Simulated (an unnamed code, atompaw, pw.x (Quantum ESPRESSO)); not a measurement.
## From atom to crystal: PAW (atompaw) potential for Si

- Element: silicon
- Generator: atompaw 4.2.0.5
- Type: PAW
- Functional: LDA (PW92)
- Relativity: scalar-relativistic
- Frozen core: [Ne]
- Valence charge: 4
- Reference configuration: 3s2 3p2
- Partial waves: 3s (bound): rc 1.95 bohr; 3s channel at 0.25 Ry: rc 1.95 bohr; 3p (bound): rc 2.05 bohr; 3p channel at 0.05 Ry: rc 2.05 bohr; 3d channel at 0.05 Ry: rc 2.05 bohr; 3d channel at 1.75 Ry: rc 2.05 bohr
- Local potential: bessel scheme, radius 1.60 bohr
- Core correction: smooth core density matched at 1.60 bohr
- Augmentation charge: sinc compensation charge, radius 1.70 bohr; PAW radius 2.05 bohr; waves and projectors: custom rrkj gramschmidtortho

Crystal test: diamond Si in pw.x 7.5, no spin, 9³ k-points, Fermi–Dirac smearing 0.01 Ry, cutoffs 40/400 Ry. The lattice is a test structure that the element need not adopt, and mesh and smearing are coarse.

pw.x input:

```
&control
  calculation='scf', prefix='x', pseudo_dir='./', outdir='./tmp', tstress=.true., disk_io='none'
/
&system
  ibrav=0, nat=2, ntyp=1, ecutwfc=40, ecutrho=400, nbnd=11,
  occupations='smearing', smearing='fd', degauss=0.01
/
&electrons
  conv_thr=1e-09, mixing_beta=0.4, electron_maxstep=70
/
ATOMIC_SPECIES
Si 1.0 Si.UPF
CELL_PARAMETERS angstrom
  0.00000000 2.70050288 2.70050288
  2.70050288 0.00000000 2.70050288
  2.70050288 2.70050288 0.00000000
ATOMIC_POSITIONS crystal
Si 0.0000 0.0000 0.0000
Si 0.2500 0.2500 0.2500
K_POINTS automatic
9 9 9 0 0 0
```

```bash
pw.x < Si.scf.in > Si.scf.out
```

Task: How does the run end?

Result: It converges; the pressure is 0.11 GPa against -0.03 GPa from all-electron LAPW.  The log shows:

```
     estimated scf accuracy    <       0.01551632 Ry
     iteration #  3     ecut=    40.00 Ry     beta= 0.40
     negative rho (up, down):  2.045E-02 0.000E+00
     total energy              =     -89.29431883 Ry
     estimated scf accuracy    <       0.00034318 Ry
     iteration #  4     ecut=    40.00 Ry     beta= 0.40
     negative rho (up, down):  2.052E-02 0.000E+00
     total energy              =     -89.29434610 Ry
     estimated scf accuracy    <       0.00001482 Ry
     [... 2 iterations left out ...]
     iteration #  7     ecut=    40.00 Ry     beta= 0.40
     negative rho (up, down):  2.053E-02 0.000E+00
     total energy              =     -89.29434899 Ry
     estimated scf accuracy    <          1.2E-09 Ry
     iteration #  8     ecut=    40.00 Ry     beta= 0.40
     negative rho (up, down):  2.053E-02 0.000E+00
     total energy              =     -89.29434899 Ry
     estimated scf accuracy    <          1.2E-09 Ry
     iteration #  9     ecut=    40.00 Ry     beta= 0.40
     negative rho (up, down):  2.052E-02 0.000E+00
     total energy              =     -89.29434899 Ry
     estimated scf accuracy    <          1.5E-09 Ry
     iteration # 10     ecut=    40.00 Ry     beta= 0.40
     negative rho (up, down):  2.053E-02 0.000E+00
     the Fermi energy is     6.4593 ev
!    total energy              =     -89.29434899 Ry
     estimated scf accuracy    <          1.1E-10 Ry
     smearing contrib. (-TS)   =      -0.00038273 Ry
     The total energy is F=E-TS. E is the sum of the following terms:
     one-electron contribution =       5.87059452 Ry
     hartree contribution      =       1.07632848 Ry
     xc contribution           =      -5.64709255 Ry
     ewald contribution        =     -16.88912557 Ry
     one-center paw contrib.   =     -73.70467114 Ry
     convergence has been achieved in  10 iterations
     negative rho (up, down):  2.053E-02 0.000E+00
          total   stress  (Ry/bohr**3)                   (kbar)     P=        1.09
     Message from routine punch:
     Nothing written, as per user request (disk_io='none')
```

Time and hardware: one of the runs behind this, made with atompaw, took 1.8 s of wall time on one thread of Intel Xeon Platinum 8488C. The command was `atompaw < Si.input > Si.log`. The host was shared with other jobs.
